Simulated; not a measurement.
**Thermal properties of CdO from its phonons**

Method: DFT PBE, scalar-relativistic, plane waves, PAW. Plane waves to 420 eV; Γ-centred k mesh 12×12×8; Fermi-Dirac smearing of 0.15 eV. No spin polarisation. Phonons by linear response, acoustic sum rule imposed.

The cell, relaxed at this level:
```
Cd O
1.0
     3.66988    0.00000    0.00000
    -1.83494    3.17821    0.00000
     0.00000    0.00000    5.79815
Cd O
2 2
Direct
  0.66667 0.33333 0.49949
  0.33333 0.66667 0.99949
  0.66667 0.33333 0.88543
  0.33333 0.66667 0.38543
```

It comes from a database structure that was distorted and then relaxed. In a metal, frequencies and elastic constants depend on the k mesh and the smearing, soft modes and shear constants most. Some empty bands missed the eigensolver's threshold. The q mesh is coarse, so values between its points are rough. A semilocal functional can close a gap that the real compound has. It needn't be the stable form of this composition.

Force constants from linear response on a 2×2×1 q mesh, interpolated to a fine mesh.

Phonon density of states, in bins of 10 cm⁻¹:
(bin centre (cm⁻¹), share of modes (%)): (5, 0.0), (15, 0.2), (25, 0.5), (35, 1.0), (45, 1.9), (55, 3.5), (65, 4.4), (75, 5.7), (85, 5.6), (95, 5.1), (105, 5.6), (115, 2.1), (125, 1.3), (135, 2.1), (145, 5.7), (155, 4.7), (165, 0.7), (175, 0.0), (185, 0.0), (195, 0.0), (205, 0.0), (215, 0.0), (225, 0.0), (235, 0.0), (245, 0.0), (255, 0.0), (265, 0.0), (275, 0.0), (285, 0.0), (295, 0.3), (305, 0.5), (315, 0.8), (325, 1.6), (335, 3.3), (345, 4.7), (355, 5.5), (365, 6.7), (375, 6.2), (385, 4.9), (395, 3.0), (405, 2.7), (415, 4.1), (425, 4.4), (435, 1.2)

(1) Give the zero-point energy per atom.

(2) How large are the vibrational entropy and heat capacity at 300 K?

(3) Tabulate them against temperature.

## Answers

(1) 44.1 meV.

(2) S = 3.56 k_B and C_V = 2.62 k_B per atom, 87 % of the Dulong–Petit value.

(3)
| T (K) | F_vib (meV/atom) | S (k_B/atom) | C_V (k_B/atom) |
| --- | --- | --- | --- |
| 100 | 39.6 | 1.27 | 1.46 |
| 200 | 22.8 | 2.56 | 2.28 |
| 300 | -3.7 | 3.56 | 2.62 |
| 400 | -37.9 | 4.34 | 2.77 |
| 500 | -78.1 | 4.97 | 2.85 |
| 600 | -123.3 | 5.49 | 2.89 |
| 700 | -172.6 | 5.94 | 2.92 |
| 800 | -225.5 | 6.33 | 2.94 |
| 900 | -281.6 | 6.68 | 2.95 |
| 1000 | -340.5 | 6.99 | 2.96 |

Timing: the PBE phonon run behind this took 5.9 min of wall time on one thread of Intel Xeon 6975P-C (Granite Rapids), with a peak memory of 1.6 GiB. Launch command: `dft run input.yaml --threads 1 --pin off --max-ram 2560MiB --backend cpu --events-out ev --progress --plain --runs-dir out`. The host was shared, and the program was a development build.
